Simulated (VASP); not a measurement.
# Te under strain, part 3 of 4

How do the gap and the pressure of Te answer to a change of volume or shape? All runs use PBEsol. Left out of this account: 1 further run (fields: a reference on another mesh). The start is a cell from a database of measured crystal structures.

VASP 6.6.1; PBEsol; plane waves and PAW (Te).

Still holding for the runs below: Spin-orbit coupling is off here; with elements this heavy it splits and shifts levels by tenths of an eV or more.

So far, least gap on mesh and path (eV): step 2 (bands, cell as listed) 0.0779; step 3 (cell volume +4.0 %) 0.0831; step 4 (cell volume +8.0 %) 0.0888; step 5 (bands, sheared, principal strains -1.9, +0.2, +1.7 %) 0.0331.

## (6) Bands, volume times 0.96

The cell is compressed evenly, with fractional positions held.

Contents of INCAR:

```
SYSTEM = Te
PREC = Accurate
ENCUT = 400
EDIFF = 1E-06
NELM = 100
ISMEAR = -1
SIGMA = 0.05
LREAL = .FALSE.
ALGO = Normal
GGA = PS
NBANDS = 22
LORBIT = 11
LWAVE = .FALSE.
LCHARG = .FALSE.
KPAR = 4
```

Contents of POSCAR:

```
Te
1.0
    4.3969601831      0.0000000000      0.0000000000
   -2.1984800915      3.8078792179      0.0000000000
    0.0000000000      0.0000000000      5.8488685555
Te
3
Direct
    0.2633000000      0.0000000000      0.3333333333
    0.0000000000      0.2633000000      0.6666666667
    0.7367000000      0.7367000000      0.0000000000
```

Contents of KPOINTS:

```
Automatic mesh
0
Gamma
6 6 4
0 0 0
```

Contents of KPOINTS_OPT:

```
Line mode
16
Line-mode
Reciprocal
  0.00000000   0.00000000   0.00000000 GAMMA
  0.50000000   0.00000000   0.00000000 M

  0.50000000   0.00000000   0.00000000 M
  0.33333333   0.33333333   0.00000000 K

  0.33333333   0.33333333   0.00000000 K
  0.00000000   0.00000000   0.00000000 GAMMA

  0.00000000   0.00000000   0.00000000 GAMMA
  0.00000000   0.00000000   0.50000000 A

  0.00000000   0.00000000   0.50000000 A
  0.50000000   0.00000000   0.50000000 L

  0.50000000   0.00000000   0.50000000 L
  0.33333333   0.33333333   0.50000000 H

  0.33333333   0.33333333   0.50000000 H
  0.00000000   0.00000000   0.50000000 A

  0.50000000   0.00000000   0.50000000 L
  0.50000000   0.00000000   0.00000000 M

  0.33333333   0.33333333   0.00000000 K
  0.33333333   0.33333333   0.50000000 H
```

PAW data sets: Te (PBE family, release 64).

On the command line:

```sh
$ mpirun -np 4 vasp_std
```

Log:

```text
[... set-up lines as in an earlier step ...]
 entering main loop
       N       E                     dE             d eps       ncg     rms          rms(c)
DAV:   1     0.574779045579E+02    0.57478E+02   -0.52855E+03  1056   0.531E+02
DAV:   2    -0.672917881960E+01   -0.64207E+02   -0.61246E+02  1288   0.105E+02
DAV:   3    -0.104787623319E+02   -0.37496E+01   -0.37195E+01  1322   0.255E+01
DAV:   4    -0.105441375851E+02   -0.65375E-01   -0.65364E-01  1332   0.393E+00
DAV:   5    -0.105453409329E+02   -0.12033E-02   -0.12033E-02  1332   0.483E-01    0.138E+01
DAV:   6    -0.105129824797E+02    0.32358E-01   -0.14265E-02  1254   0.573E-01    0.869E+00
DAV:   7    -0.105023661663E+02    0.10616E-01   -0.33692E-02  1290   0.816E-01    0.307E-01
DAV:   8    -0.105014844098E+02    0.88176E-03   -0.60040E-03  1206   0.345E-01    0.142E-01
DAV:   9    -0.105015013233E+02   -0.16914E-04   -0.18116E-04  1266   0.645E-02    0.971E-02
DAV:  10    -0.105015092066E+02   -0.78833E-05   -0.14005E-05  1268   0.193E-02    0.253E-02
DAV:  11    -0.105015061153E+02    0.30914E-05   -0.50130E-06  1282   0.109E-02    0.470E-03
DAV:  12    -0.105015061758E+02   -0.60566E-07   -0.54114E-07   732   0.347E-03
   1 F= -.10501506E+02 E0= -.10500401E+02  d E =-.220937E-02
 Start KPOINTS_OPT (optional k-point list driver)
k-point batch [1-24\144]
       N       E                     dE             ncg
DAV:   1     0.185444793823E+04   -0.55379E+04     1056
DAV:   2     0.326311042565E+03   -0.15281E+04     1348
DAV:   3     0.234806894485E+03   -0.91504E+02     1304
DAV:   4     0.233231210144E+03   -0.15757E+01     1434
DAV:   5     0.233201165170E+03   -0.30045E-01     1346
DAV:   6     0.233199991013E+03   -0.11742E-02     1526
DAV:   7     0.233199985280E+03   -0.57337E-05     1258
DAV:   8     0.233199985095E+03   -0.18495E-06      916
[...]
k-point batch [121-144\144]
       N       E                     dE             ncg
DAV:   1     0.171738264652E+04   -0.94309E+04     1056
DAV:   2     0.214614822549E+03   -0.15028E+04     1386
DAV:   3     0.131380409427E+03   -0.83234E+02     1326
DAV:   4     0.129870643817E+03   -0.15098E+01     1380
DAV:   5     0.129840079855E+03   -0.30564E-01     1394
DAV:   6     0.129838750289E+03   -0.13296E-02     1452
DAV:   7     0.129838722617E+03   -0.27673E-04     1330
DAV:   8     0.129838721302E+03   -0.13150E-05      986
DAV:   9     0.129838721255E+03   -0.46469E-07      918
```

Run time: 30 s. Hardware: 4 MPI ranks of Intel Xeon Platinum 8259CL at 2.50GHz (Skylake/Cascade Lake), shared host; peak memory 0.82 GiB; 1.9 min of CPU time.

Parts of OUTCAR (step 6):

```text
   ENCUT  =  400.0 eV  29.40 Ry    5.42 a.u.   7.17  7.17  9.54*2*pi/ulx,y,z

   NELECT =      18.0000    total number of electrons

 E-fermi :   6.4150

 k-point     1 :       0.0000    0.0000    0.0000
  band No.  band energies     occupation
    ...
      5       3.4453      2.00000
      6       3.4453      2.00000
      7       4.5460      2.00000
      8       4.5460      2.00000
      9       5.5090      2.00000
     10       7.3661      0.00000
     11       7.3661      0.00000
     12       7.9871      0.00000
     13      11.0821      0.00000
     14      11.0821      0.00000
    ...

  Total        0.8403126      0.8403126      1.8196939      0.0000000      0.0000000     -0.0000000
  in kB       13.7481388     13.7481388     29.7715436      0.0000000      0.0000000     -0.0000000
  external PRESSURE =      19.0892738 kB  Pullay stress =       0.0000000 kB

 POSITION                                       TOTAL-FORCE (eV/Angst)
 -----------------------------------------------------------------------------------
      1.15772      0.00000      1.94962         0.536454      0.000000     -0.000000
     -0.57886      1.00261      3.89925        -0.268227      0.464582      0.000000
      1.61962      2.80526      0.00000        -0.268227     -0.464582     -0.000000
 -----------------------------------------------------------------------------------
    total drift:                                0.000000      0.000001      0.000000

  FREE ENERGIE OF THE ION-ELECTRON SYSTEM (eV)
  ---------------------------------------------------
  free  energy   TOTEN  =       -10.5015061758 eV

  energy  without entropy=      -10.4992968031  energy(sigma->0) =      -10.50040149

[... 5 parts as in an earlier step ...]

[... 11 further parts left out ...]
```

Numbers from this step:

```
irreducible k-points              : 24
symmetry operations               : 6
free energy (TOTEN)               : -10.50 eV
energy at zero smearing           : -10.50 eV
Fermi energy                      : 6.415 eV
pressure                          : 1.909 GPa
least gap on mesh and path        : 0.07380 eV
least direct gap on mesh and path : 0.1094 eV
valence top at k                  : 0.3333, 0.3333, 0.4667
```

Electronic bands along the path, in eV, zero at the valence-band top; v1 is the highest filled band, c1 the lowest empty one:

```tsv
point	v4	v3	v2	v1	c1	c2	c3	c4
Γ	-2.93	-1.83	-1.83	-0.86	0.99	0.99	1.61	4.71
0.47 of the way	-3.55	-1.58	-1.15	-0.93	0.85	1.07	1.85	3.68
M	-3.80	-3.76	-1.27	-0.95	0.85	0.95	2.71	3.93
0.47 of the way	-3.66	-3.63	-2.03	-1.95	1.63	2.08	3.49	3.73
K	-3.31	-3.31	-3.08	-2.88	2.95	2.95	3.34	4.59
0.53 of the way	-3.18	-1.93	-1.41	-1.37	1.42	1.47	1.86	4.01
Γ	-2.93	-1.83	-1.83	-0.86	0.99	0.99	1.61	4.71
0.47 of the way	-2.66	-1.67	-1.65	-0.92	0.68	0.70	1.14	4.20
A	-2.85	-1.49	-1.18	-1.18	0.44	0.49	0.49	3.74
0.47 of the way	-3.31	-2.18	-2.04	-1.46	1.18	1.76	2.21	4.24
L	-3.89	-2.62	-2.26	-0.29	0.69	1.92	2.57	4.36
0.47 of the way	-4.62	-1.67	-1.54	-0.17	0.67	1.63	2.16	4.60
H	-5.34	-1.18	-0.04	-0.04	0.07	1.40	1.40	5.66
0.47 of the way	-4.07	-2.07	-1.71	-0.82	0.80	2.12	2.29	4.36
A	-2.85	-1.49	-1.18	-1.18	0.44	0.49	0.49	3.74
jump to L	-3.89	-2.62	-2.26	-0.29	0.69	1.92	2.57	4.36
0.53 of the way	-3.84	-2.39	-1.81	-1.54	1.04	1.87	2.86	3.50
M	-3.80	-3.76	-1.27	-0.95	0.85	0.95	2.71	3.93
jump to K	-3.31	-3.31	-3.08	-2.88	2.95	2.95	3.34	4.59
0.47 of the way	-4.37	-2.91	-1.78	-1.31	1.92	2.56	2.61	5.01
H	-5.34	-1.18	-0.04	-0.04	0.07	1.40	1.40	5.66
```

Force by atom:

```tsv
atom	x (eV/Å)	y (eV/Å)	z (eV/Å)	size
Te1	0.536	0.000	0.000	0.536
Te2	-0.268	0.465	0.000	0.536
Te3	-0.268	-0.465	0.000	0.536
```

The gap is 0.07 eV, indirect. So small a gap away from the labelled points may be a crossing that the sampling misses. That is -0.00 eV from the cell as listed. The pressure is 1.91 GPa.

## (7) Bands, volume times 0.92

The cell is scaled evenly once more. A prediction first. A parabola through the 4 pressures of evenly scaled cells so far, P = -0.30 -49.6 t +109 t² GPa with t = ln(V/V₁) and V₁ the volume at scale 1, gives 4.59 GPa at t = -0.0834.

INCAR is that of step 6.

Contents of POSCAR:

```
Te
1.0
    4.3350229162      0.0000000000      0.0000000000
   -2.1675114581      3.7542399714      0.0000000000
    0.0000000000      0.0000000000      5.7664791507
Te
3
Direct
    0.2633000000      0.0000000000      0.3333333333
    0.0000000000      0.2633000000      0.6666666667
    0.7367000000      0.7367000000      0.0000000000
```

KPOINTS is that of step 6.

KPOINTS_OPT is that of step 6.

On the command line:

```sh
$ mpirun -np 4 vasp_std
```

Log:

```text
[... set-up lines as in an earlier step ...]
 entering main loop
       N       E                     dE             d eps       ncg     rms          rms(c)
DAV:   1     0.573858108032E+02    0.57386E+02   -0.53015E+03  1056   0.532E+02
DAV:   2    -0.654802253593E+01   -0.63934E+02   -0.60689E+02  1350   0.104E+02
DAV:   3    -0.103969697210E+02   -0.38489E+01   -0.38157E+01  1314   0.258E+01
DAV:   4    -0.104612982651E+02   -0.64329E-01   -0.64318E-01  1222   0.396E+00
DAV:   5    -0.104630939895E+02   -0.17957E-02   -0.17957E-02  1338   0.659E-01    0.150E+01
DAV:   6    -0.104303217640E+02    0.32772E-01   -0.14321E-02  1230   0.576E-01    0.942E+00
DAV:   7    -0.104193788885E+02    0.10943E-01   -0.32329E-02  1272   0.801E-01    0.336E-01
DAV:   8    -0.104185318525E+02    0.84704E-03   -0.56450E-03  1194   0.337E-01    0.144E-01
DAV:   9    -0.104185482166E+02   -0.16364E-04   -0.17685E-04  1310   0.623E-02    0.919E-02
DAV:  10    -0.104185555276E+02   -0.73110E-05   -0.10472E-05  1238   0.161E-02    0.220E-02
DAV:  11    -0.104185533114E+02    0.22163E-05   -0.36252E-06  1286   0.925E-03    0.499E-03
DAV:  12    -0.104185534256E+02   -0.11419E-06   -0.44575E-07   702   0.305E-03
   1 F= -.10418553E+02 E0= -.10417436E+02  d E =-.223487E-02
 Start KPOINTS_OPT (optional k-point list driver)
k-point batch [1-24\144]
       N       E                     dE             ncg
DAV:   1     0.205903784818E+04   -0.51178E+04     1056
DAV:   2     0.503183964181E+03   -0.15559E+04     1332
DAV:   3     0.409762249343E+03   -0.93422E+02     1310
DAV:   4     0.408219880708E+03   -0.15424E+01     1360
DAV:   5     0.408187660878E+03   -0.32220E-01     1352
DAV:   6     0.408186319734E+03   -0.13411E-02     1462
DAV:   7     0.408186303576E+03   -0.16158E-04     1306
DAV:   8     0.408186302899E+03   -0.67730E-06     1012
[...]
k-point batch [121-144\144]
       N       E                     dE             ncg
DAV:   1     0.186179427906E+04   -0.97994E+04     1056
DAV:   2     0.377682056120E+03   -0.14841E+04     1400
DAV:   3     0.299848285826E+03   -0.77834E+02     1320
DAV:   4     0.298487710423E+03   -0.13606E+01     1440
DAV:   5     0.298464329780E+03   -0.23381E-01     1346
DAV:   6     0.298463372077E+03   -0.95770E-03     1508
DAV:   7     0.298463342532E+03   -0.29545E-04     1260
DAV:   8     0.298463341213E+03   -0.13192E-05     1054
DAV:   9     0.298463341160E+03   -0.53372E-07      930
```

Elapsed: 24 s, on 4 MPI ranks; peak memory 0.79 GiB; 94 s of CPU time.

From OUTCAR (step 7):

```text
   ENCUT  =  400.0 eV  29.40 Ry    5.42 a.u.   7.07  7.07  9.40*2*pi/ulx,y,z

   NELECT =      18.0000    total number of electrons

 E-fermi :   7.0165

 k-point     1 :       0.0000    0.0000    0.0000
  band No.  band energies     occupation
    ...
      5       3.9544      2.00000
      6       3.9544      2.00000
      7       5.0068      2.00000
      8       5.0068      2.00000
      9       6.0076      2.00000
     10       7.9813      0.00000
     11       7.9813      0.00000
     12       8.5881      0.00000
     13      11.5609      0.00000
     14      11.5609      0.00000
    ...

  Total        2.1635820      2.1635820      3.9114810      0.0000000     -0.0000000      0.0000000
  in kB       36.9368446     36.9368446     66.7771149      0.0000000     -0.0000000      0.0000000
  external PRESSURE =      46.8836014 kB  Pullay stress =       0.0000000 kB

 POSITION                                       TOTAL-FORCE (eV/Angst)
 -----------------------------------------------------------------------------------
      1.14141      0.00000      1.92216         0.835074      0.000000     -0.000000
     -0.57071      0.98849      3.84432        -0.417537      0.723195      0.000000
      1.59681      2.76575      0.00000        -0.417537     -0.723195     -0.000000
 -----------------------------------------------------------------------------------
    total drift:                                0.000001      0.000001      0.000000

  FREE ENERGIE OF THE ION-ELECTRON SYSTEM (eV)
  ---------------------------------------------------
  free  energy   TOTEN  =       -10.4185534256 eV

  energy  without entropy=      -10.4163185567  energy(sigma->0) =      -10.41743599

[... 3 parts as in an earlier step ...]

[... 13 further parts left out ...]
```

This step gave:

```yaml
free_energy_toten: -10.42 eV
energy_at_zero_smearing: -10.42 eV
fermi_energy: 7.016 eV
pressure: 4.688 GPa
least_gap_on_mesh_and_path: 0.07130 eV
least_direct_gap_on_mesh_and_path: 0.1058 eV
```

Electronic bands along the path, in eV, zero at the valence-band top; v1 is the highest filled band, c1 the lowest empty one:

```tsv
point	v4	v3	v2	v1	c1	c2	c3	c4
Γ	-3.02	-1.97	-1.97	-0.97	1.01	1.01	1.61	4.59
0.47 of the way	-3.77	-1.71	-1.23	-1.02	0.84	1.09	1.92	3.51
M	-4.04	-4.00	-1.39	-1.03	0.84	0.92	2.51	4.15
0.53 of the way	-3.84	-3.83	-2.34	-2.29	1.80	2.36	3.58	3.86
K	-3.51	-3.51	-3.25	-3.11	3.05	3.05	3.50	4.46
0.47 of the way	-3.42	-2.26	-1.83	-1.76	1.66	1.83	2.14	3.82
Γ	-3.02	-1.97	-1.97	-0.97	1.01	1.01	1.61	4.59
0.53 of the way	-2.81	-1.78	-1.70	-1.04	0.59	0.61	1.01	3.94
A	-3.02	-1.63	-1.29	-1.29	0.37	0.45	0.45	3.55
0.53 of the way	-3.59	-2.42	-2.26	-1.49	1.27	2.02	2.28	4.13
L	-4.09	-2.81	-2.44	-0.32	0.66	1.95	2.60	4.29
0.47 of the way	-4.89	-1.80	-1.63	-0.18	0.65	1.66	2.20	4.47
H	-5.67	-1.29	-0.03	-0.03	0.07	1.40	1.40	5.59
0.53 of the way	-4.10	-2.34	-1.96	-1.00	0.73	2.13	2.36	4.22
A	-3.02	-1.63	-1.29	-1.29	0.37	0.45	0.45	3.55
jump to L	-4.09	-2.81	-2.44	-0.32	0.66	1.95	2.60	4.29
0.47 of the way	-4.04	-2.37	-2.10	-1.68	1.06	2.06	2.73	3.59
M	-4.04	-4.00	-1.39	-1.03	0.84	0.92	2.51	4.15
jump to K	-3.51	-3.51	-3.25	-3.11	3.05	3.05	3.50	4.46
0.47 of the way	-4.64	-3.11	-1.89	-1.42	2.01	2.66	2.69	4.89
H	-5.67	-1.29	-0.03	-0.03	0.07	1.40	1.40	5.59
```

Force by atom:

```tsv
atom	x (eV/Å)	y (eV/Å)	z (eV/Å)	size
Te1	0.835	0.000	0.000	0.835
Te2	-0.418	0.723	0.000	0.835
Te3	-0.418	-0.723	0.000	0.835
```

The gap is 0.07 eV, indirect. So small a gap away from the labelled points may be a crossing that the sampling misses. That is -0.01 eV from the cell as listed. The pressure is 4.69 GPa. The parabola predicted 4.59 GPa, -0.09 GPa off.

(Part 3 of 4 ends here.)

[Lines on the potential files, build, host, timing and source positions are cut from VASP's logs without a mark.]

[Logs are printed without paths, hosts, clocks, repeated set-up lines and the standing remarks that a program may print on its own settings, such as how far it seeks lower states.]

[Hosts, paths, dates, database ids (printed as entryN), source tags and the programs' standing remarks are cut or masked in the printed files.]

[A measured line is paired with the nearest computed mode of its activity, which favours agreement.]

[In band tables of VASP the shares of atoms and orbitals are scaled to a sum of 1 inside the atoms' spheres.]
